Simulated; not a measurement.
# YbAs (CsCl type): other levels of theory at one geometry

One table from this session's results is given with a row withheld; the runs are named, their logs left out.

Computed with an electronic-structure code (DFT at several levels, plane waves, PAW, unless a step's input says otherwise).

4 further runs of the same task are left out: 1 for a known fault of the program, 3 that didn't finish.

## The structure to begin with

It takes space group Pm-3m (No. 221, cubic). Conventional cell: a = 3.628 Å, b = 3.628 Å, c = 3.628 Å, α = 90.00°, β = 90.00°, γ = 90.00°. Yb (site symmetry m-3m) is surrounded by 8 As at 3.14 Å. As (site symmetry m-3m) is surrounded by 8 Yb at 3.14 Å.

Coordinates:

```xyz
2
Lattice="3.6283 0.0000 0.0000 0.0000 3.6283 0.0000 0.0000 0.0000 3.6283" Properties=species:S:1:pos:R:3 pbc="T T T"
Yb    0.0000    0.0000    0.0000
As    1.8142    1.8142    1.8142
```

This cell comes from an earlier session at PBE+U (U_eff = 6 eV on Yb 4f): 23.883 Å³/atom at 0.00 GPa, on a 8×8×8 mesh, no gap, no moment left.

Levels to run: PBE+U with U = 5 eV on Yb 4f; PBE+U with U = 1 eV on Yb 4f; PBE+U+SOC with U = 6 eV on Yb 4f, moments along [001]. Hardware: 2 threads of Arm Neoverse V1, shared host.

The first run:

input.yaml

```yaml
crystal:
  lattice:
    - [3.6283085718, 0.0, 0.0]
    - [0.0, 3.6283085718, 0.0]
    - [0.0, 0.0, 3.6283085718]
  atoms:
    - { symbol: Yb, position: [0.0, 0.0, 0.0], spin: 0.05 }
    - { symbol: As, position: [0.5, 0.5, 0.5] }
basis:
  ecutwfc: 420
  ecutrho_ratio: 4
kpoints:
  mp_grid: { grid: [8, 8, 8] }
hamiltonian:
  xc: pbe
  hubbard: { sites: [{ species: Yb, l: f, u_eff: 5.0 }] }
scf:
  occupations: { method: gaussian, width: 0.05 }
  lower_state_search: "off"
output:
  forces: true
  stress: true
  eigenvalues: true
  populations: true
  hubbard: { sites: [{ species: Yb, l: f }] }
  dos: { projected: true, de: 0.02 }
magnetization:
  spin_polarized: true
checkpoint:
  read: start.run
  write: ck
  compress: false
  write_wavefunctions: false
  write_every: 100000
```

start.run holds the state of a PBE+U run on this cell.

The run is started by

```sh
$ dft run input.yaml --threads 2 --pin off --max-ram 2662MiB --backend cpu --events-out ev --progress --plain --runs-dir out
```

Among the steps run: PBE+U with U = 5 eV on Yb 4f; PBE+U with U = 1 eV on Yb 4f; Seeding on a coarse mesh: PBE+U+SOC with U = 6 eV on Yb 4f, moments along [001]; PBE+U+SOC with U = 6 eV on Yb 4f, moments along [001].

One of the session's tables, all rows but one given; the rest of the session is left out.

| level | pressure (GPa) |
| --- | --- |
| PBE+U with U = 6 eV on Yb 4f | 0.0 |
| PBE+U with U = 1 eV on Yb 4f | -1.9 |
| PBE+U with U = 5 eV on Yb 4f | -0.3 |
| PBE+U+SOC with U = 6 eV on Yb 4f, moments along [001] | ? |

**Question.** Estimate the row for PBE+U+SOC with U = 6 eV on Yb 4f, moments along [001].

The run gave: pressure (GPa): -0.4. In the column «pressure (GPa)» it lies between PBE+U with U = 1 eV on Yb 4f (-1.9) and PBE+U with U = 5 eV on Yb 4f (-0.3).

The pressure runs from -1.9 GPa (PBE+U with U = 1 eV on Yb 4f) to 0.0 GPa (PBE+U with U = 6 eV on Yb 4f); a negative pressure means that level wants a smaller cell, a positive one a larger cell. Total energies of different levels have different zeros and can't be compared.

Limits of these values: Warnings in the runs' records: filled band counts differ across k points, seeded moment not kept, stress scf threshold loose, stability check not made.

Run times: 5 timed runs behind this (inputs of 2 atoms) took 5.6 to 52 s of wall time each (median 15 s), on 2 threads of Arm Neoverse V1. Of these: PBE+U single point (2 runs), 5.6 to 5.7 s each; PBE+U single point with spin-orbit coupling (2 runs), 27 to 52 s each. The times give a sense of scale, and aren't a controlled comparison. The machines were shared, and the program was a development build.
